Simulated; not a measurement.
## Is this SrHg3O4 structure stable?

The structure comes from a generated guess, relaxed at this level; another structure or a mixture of phases may lie lower.

Level of theory: DFT PBE, scalar-relativistic, plane waves, PAW. Settings of the last relaxation (8-atom cell): 420 eV, 8×8×8 k points, Gaussian smearing of 0.10 eV, no spin polarisation.

```cif
data_structure
_symmetry_space_group_name_H-M 'Pm-3m'
_symmetry_Int_Tables_number 221
_cell_length_a 4.9911
_cell_length_b 4.9911
_cell_length_c 4.9911
_cell_angle_alpha 90.000
_cell_angle_beta 90.000
_cell_angle_gamma 90.000
_cell_volume 124.34
loop_
_atom_site_label
_atom_site_type_symbol
_atom_site_symmetry_multiplicity
_atom_site_Wyckoff_symbol
_atom_site_fract_x
_atom_site_fract_y
_atom_site_fract_z
_atom_site_occupancy
Sr1 Sr 1 a 0.00000 0.00000 0.00000 1
Hg1 Hg 3 c 0.00000 0.50000 0.50000 1
O1 O 3 d 0.50000 0.00000 0.00000 1
O2 O 1 b 0.50000 0.50000 0.50000 1
```

The zero of energy is the elements' standard structures at the same level (O₂ as a molecule); no fitted shifts are applied. The references include crystalline Hg.

**Question.** These tests were run: energy against the elements; random kick, then relaxation without symmetry; elastic tensor. What do they show?

**Answer.**

| test | result |
| --- | --- |
| energy against the elements | −0.81 eV/atom |
| random kick, then relaxation without symmetry | returns |
| elastic tensor | least eigenvalue 33 GPa |

It fails none of these tests. Other phases of the system weren't compared here, so this isn't yet thermodynamic stability. Phonons away from Γ weren't computed.

These runs have no spin–orbit coupling, which can matter for Hg. The kick test ran on a coarse mesh. The run for the elastic tensor used an 8×8×8 k mesh and Fermi–Dirac smearing of 0.15 eV.

Wall time of the runs with 8 atoms in the input, where recorded: PBE single point, 4.9 s; PBE cell relaxation (2 runs), 21 to 40 s each; PBE elastic-constant run, 3.3 min. They ran on one thread of Arm Neoverse V1. Launch command: `dft run input.yaml --threads 1 --pin off --max-ram 2048MiB --backend cpu --events-out ev --progress --plain --runs-dir out`. The times give a sense of scale, and aren't a controlled comparison. The hosts were shared, and the program was a development build.
